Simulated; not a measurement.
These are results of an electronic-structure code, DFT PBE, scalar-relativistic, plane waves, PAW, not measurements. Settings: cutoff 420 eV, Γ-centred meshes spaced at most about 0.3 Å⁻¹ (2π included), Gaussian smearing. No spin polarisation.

These are static total energies at zero pressure.

Compare these two cells of MgZn5S6, each relaxed at this level.

A.

Space group P-3m1 (No. 164). a = 3.627 Å, b = 3.627 Å, c = 17.736 Å, α = 90.00°, β = 90.00°, γ = 120.00°
```json
{"atom": "Mg", "site": "1a", "symmetry": "-3m.", "x": "0.0000", "y": "0.0000", "z": "0.0000"}
{"atom": "Zn", "site": "2d", "symmetry": "3m.", "x": "0.6667", "y": "0.3333", "z": "0.6656"}
{"atom": "Zn", "site": "1b", "symmetry": "-3m.", "x": "0.0000", "y": "0.0000", "z": "0.5000"}
{"atom": "Zn", "site": "2d", "symmetry": "3m.", "x": "0.6667", "y": "0.3333", "z": "0.1686"}
{"atom": "S", "site": "2d", "symmetry": "3m.", "x": "0.3333", "y": "0.6667", "z": "0.5828"}
{"atom": "S", "site": "2c", "symmetry": "3m.", "x": "0.0000", "y": "0.0000", "z": "0.2515"}
{"atom": "S", "site": "2d", "symmetry": "3m.", "x": "0.3333", "y": "0.6667", "z": "0.0868"}
```

B.

Space group P3m1 (No. 156). a = 3.877 Å, b = 3.877 Å, c = 19.032 Å, α = 90.00°, β = 90.00°, γ = 120.00°
```
atom  site  symmetry       x       y       z
  Mg    1b       3m.  0.3333  0.6667  0.1666
  Zn    1a       3m.  0.0000  0.0000  0.9959
  Zn    1a       3m.  0.0000  0.0000  0.5021
  Zn    1c       3m.  0.6667  0.3333  0.6668
  Zn    1c       3m.  0.6667  0.3333  0.3377
  Zn    1b       3m.  0.3333  0.6667  0.8312
   S    1a       3m.  0.0000  0.0000  0.1197
   S    1a       3m.  0.0000  0.0000  0.6263
   S    1b       3m.  0.3333  0.6667  0.2964
   S    1c       3m.  0.6667  0.3333  0.7907
   S    1c       3m.  0.6667  0.3333  0.4614
   S    1b       3m.  0.3333  0.6667  0.9551
```

Question: Which would you expect to be lower, and how large is the difference?

Answer: B is lower, by 263 meV/atom. A has Mg and Zn ordered on rock salt sites, space group P-3m1 (No. 164), 16.8 Å³/atom and a gap of 0.05 eV on its mesh; B has space group P3m1 (No. 156), 20.6 Å³/atom and a gap of 2.11 eV. Counting S atoms around Mg and Zn (those within 1.25 times the shortest such distance or 1.15 times the sum of covalent radii, 1.27 where that leaves under three), A has Mg 6, Zn 6 and B has Mg 4, Zn 4. The lower one is the more open, so pressure narrows the difference. Both come from invented guesses. Shaken at random and relaxed again, B came back.

Kohn–Sham gaps at this level usually fall short of measured ones. Cells without such a test can be saddle points.
